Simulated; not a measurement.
# Si16C16O: the cost of one run

Computed with an electronic-structure code (DFT PBE+D3(BJ), scalar-relativistic, plane waves, PAW, unless a step's input says otherwise).

2 further runs of the same task are left out: 2 set aside as unsound or not needed.

### 1 The starting structure

It takes space group P6_3mc (No. 186, hexagonal). Conventional cell: a = 3.076 Å, b = 3.076 Å, c = 5.048 Å, α = 90.00°, β = 90.00°, γ = 120.00°. Around Si (site symmetry 3m) lie 4 C at 1.87 to 1.94 Å. C (site symmetry 3m) has 4 Si at 1.87 to 1.94 Å as nearest neighbours.

As a file:

```cif
data_structure
_symmetry_space_group_name_H-M 'P6_3mc'
_symmetry_Int_Tables_number 186
_cell_length_a 3.0760
_cell_length_b 3.0760
_cell_length_c 5.0480
_cell_angle_alpha 90.000
_cell_angle_beta 90.000
_cell_angle_gamma 120.000
_cell_volume 41.36
loop_
_atom_site_label
_atom_site_type_symbol
_atom_site_symmetry_multiplicity
_atom_site_Wyckoff_symbol
_atom_site_fract_x
_atom_site_fract_y
_atom_site_fract_z
_atom_site_occupancy
Si1 Si 2 b 0.33333 0.66667 0.00000 1
C1 C 2 b 0.33333 0.66667 0.38500 1
```

Source of the structure: the Crystallography Open Database.

### 8 Plan of the scan

Atoms count from 1 in the order of the input.

O is moved over the surface cell at a fixed height above a rigid substrate; the origin of the map has the adsorbate above Si29; the height is held at 2.20 Å.

- position of O33 along the first surface vector, from above Si29: 6 values from 0.000 to 0.833, periodic
- position of O33 along the second surface vector, from above Si29: 6 values from 0.000 to 0.833, periodic

Nothing else is relaxed. Points are written as (first, second).

The two vectors of the plane (Å): (3.070, 0.000, 0.000); (-1.535, 2.659, 0.000).

(The set-up runs are not shown.)

### 9 The run at (0/6, 0/6) of the map's two axes

File input.yaml:

```yaml
crystal:
  lattice:
    - [6.1399129993, 0.0, 0.0]
    - [-3.0699564997, 5.3173206344, 0.0]
    - [0.0, 0.0, 25.2849897019]
  atoms:
    - { symbol: C, position: [0.1666666667, 0.3333333333, 0.1581966237] }
    - { symbol: C, position: [0.1666666667, 0.8333333333, 0.1581966237] }
    - { symbol: C, position: [0.6666666667, 0.3333333333, 0.1581966237] }
    - { symbol: C, position: [0.6666666667, 0.8333333333, 0.1581966237] }
    - { symbol: Si, position: [0.3333333333, 0.1666666667, 0.1829439402] }
    - { symbol: Si, position: [0.3333333333, 0.6666666667, 0.1829439402] }
    - { symbol: Si, position: [0.8333333333, 0.1666666667, 0.1829439402] }
    - { symbol: Si, position: [0.8333333333, 0.6666666667, 0.1829439402] }
    - { symbol: C, position: [0.3333333333, 0.1666666667, 0.2578244962] }
    - { symbol: C, position: [0.3333333333, 0.6666666667, 0.2578244962] }
    - { symbol: C, position: [0.8333333333, 0.1666666667, 0.2578244962] }
    - { symbol: C, position: [0.8333333333, 0.6666666667, 0.2578244962] }
    - { symbol: Si, position: [0.1666666667, 0.3333333333, 0.2825718128] }
    - { symbol: Si, position: [0.1666666667, 0.8333333333, 0.2825718128] }
    - { symbol: Si, position: [0.6666666667, 0.3333333333, 0.2825718128] }
    - { symbol: Si, position: [0.6666666667, 0.8333333333, 0.2825718128] }
    - { symbol: C, position: [0.1666666667, 0.3333333333, 0.3586249161] }
    - { symbol: C, position: [0.1666666667, 0.8333333333, 0.3586249161] }
    - { symbol: C, position: [0.6666666667, 0.3333333333, 0.3586249161] }
    - { symbol: C, position: [0.6666666667, 0.8333333333, 0.3586249161] }
    - { symbol: Si, position: [0.3333333333, 0.1666666667, 0.3819669959] }
    - { symbol: Si, position: [0.3333333333, 0.6666666667, 0.3819669959] }
    - { symbol: Si, position: [0.8333333333, 0.1666666667, 0.3819669959] }
    - { symbol: Si, position: [0.8333333333, 0.6666666667, 0.3819669959] }
    - { symbol: C, position: [0.3333333333, 0.1666666667, 0.4593330038] }
    - { symbol: C, position: [0.3333333333, 0.6666666667, 0.4593330038] }
    - { symbol: C, position: [0.8333333333, 0.1666666667, 0.4593330038] }
    - { symbol: C, position: [0.8333333333, 0.6666666667, 0.4593330038] }
    - { symbol: Si, position: [0.1666666667, 0.3333333333, 0.4819060575] }
    - { symbol: Si, position: [0.1666666667, 0.8333333333, 0.4819060575] }
    - { symbol: Si, position: [0.6666666667, 0.3333333333, 0.4819060575] }
    - { symbol: Si, position: [0.6666666667, 0.8333333333, 0.4819060575] }
    - { symbol: O, position: [0.1666666667, 0.3333333333, 0.5689142005], spin: 2.0 }
basis:
  ecutwfc: 420
kpoints:
  mp_grid: { grid: [6, 6, 1] }
hamiltonian:
  xc: pbe
  pseudopotentials: { kind: paw, paw: { folder: soft_1 } }
  dispersion: d3bj
scf:
  occupations: { method: gaussian, width: 0.05 }
output:
  forces: true
  eigenvalues: true
  populations: true
magnetization:
  spin_polarized: true
efield:
  axis: 3
  dipole_correction: true
  ramp_width: 0.04
```

Started as:

```sh
$ dft run input.yaml --threads 4 --pin off --max-ram 12288MiB --backend cpu --events-out ev --progress --plain --runs-dir out
```

What time and memory should one allow on 4 threads of Intel Xeon 6975P-C (Granite Rapids), shared host?

About 3.4 min, with a peak of 3.4 GiB.
